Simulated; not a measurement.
The system is NbW.

```
Nb W
1.0
     0.00000    2.67328    2.67328
     2.67328    0.00000    2.67328
     2.67328    2.67328    0.00000
Nb W
1 1
Direct
  0.00000 0.00000 0.00000
  0.50000 0.50000 0.50000
```

The cell was built by a generator and needn't be a form met in nature.

- Program: an electronic-structure code
- Task: single point
- Functional: PBE
- Potentials or basis: all-electron LAPW, scalar-relativistic
- Cutoff: 275 eV (chosen from the basis error)
- Basis error allowed: 0.001 eV/atom
- k mesh: 9 × 9 × 9
- Occupations: fermi-dirac, width 0.05 eV
- Spin: no spin polarisation

On this cell: pressure 1.1 GPa; largest force zero by symmetry; band gap on the k mesh none (metal or under the smearing width).

The same run follows on a disturbed copy (atoms moved at random, drawn with an rms of 0.05 Å):

```
Nb W
1.0
     0.00000    2.67328    2.67328
     2.67328    0.00000    2.67328
     2.67328    2.67328    0.00000
Nb W
1 1
Direct
  0.98900 0.00112 0.01372
  0.49123 0.49590 0.50149
```

Task: What does the disturbed cell give?

Result: The energy (extrapolated to zero smearing) moves by +11.1 meV/atom; pressure 1.3 GPa; largest force 0.808 eV/Å; band gap on the k mesh none (metal or under the smearing width).

Forces on the atoms (eV/Å):
```
Nb  -0.693 -0.398 -0.119
W    0.693  0.398  0.119
```

Stress tensor (GPa, compression positive):
```
 1.58 -0.05 -0.02
-0.05  1.30 -0.01
-0.02 -0.01  1.17
```

The runs don't all hold the same shells in valence.

Of two timed runs behind this (PBE single point; inputs of 2 atoms), the shorter took 22 s of wall time and the longer 7.2 min, on one thread of Arm Neoverse V1. Launch command: `dft run input.yaml --threads 1 --pin off --max-ram 3072MiB --backend cpu --events-out ev --progress --plain --runs-dir out`. The hosts were shared, so the times are rough. The program was a development build.
